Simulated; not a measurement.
## CsAu from its elements: all-electron against pseudopotential results

```
Cs Au
1.0
     4.27406    0.00000    0.00000
     0.00000    4.27406    0.00000
     0.00000    0.00000    4.27406
Cs Au
1 1
Direct
  0.50000 0.50000 0.50000
  0.00000 0.00000 0.00000
```

The cell comes from a relaxation on PAW files under the same functional, begun from a database entry that needn't be the ground state.

Computed with an electronic-structure code; functional r²SCAN, scalar-relativistic. Settings: a Γ-centred 10×10×10 k mesh, Fermi–Dirac smearing of 0.05 eV, no spin polarisation. Methods: LAPW: all electrons, basis error target 0.5 meV/atom; PAW: frozen-core files, cutoff 500 eV; crystal datasets: all electrons, by PAW datasets that the program makes for each cell.

The elements are taken as Au fcc, Cs bcc, each relaxed on PAW files under the same functional and computed by the same method as the compound; zero-point and thermal terms are left out.

Spin–orbit coupling is left out, which matters for the heavy atoms. The PAW files were made under PBE.

Problem. Give the formation energy by each method, with the residual pressure at this cell and the LAPW gap.

Solution. 

| method | ΔE(formation) (eV/atom) | P at this cell (GPa) | gap (eV) |
| --- | --- | --- | --- |
| LAPW | -0.362 | 0.00 | 1.32 |
| PAW | -0.362 | 0.00 | – |
| crystal datasets | -0.362 | 0.00 | – |

Problem. Give the LAPW value for one formula unit in kJ/mol.

Solution. -0.362 eV/atom × 2 atoms × 96.485 kJ/(mol·eV) = -69.9 kJ/mol, at zero temperature and without zero-point motion.

Cost: 3 timed runs behind this (inputs of 2 atoms) needed 5.6 to 18 s of wall time each, on one thread of AMD EPYC 9R45 (Zen 5). Launch command: `dft run input.yaml --threads 1 --pin off --max-ram 2048MiB --backend cpu --events-out ev --progress --plain --runs-dir out`. The hosts were shared, so the times are rough. The program was a development build.
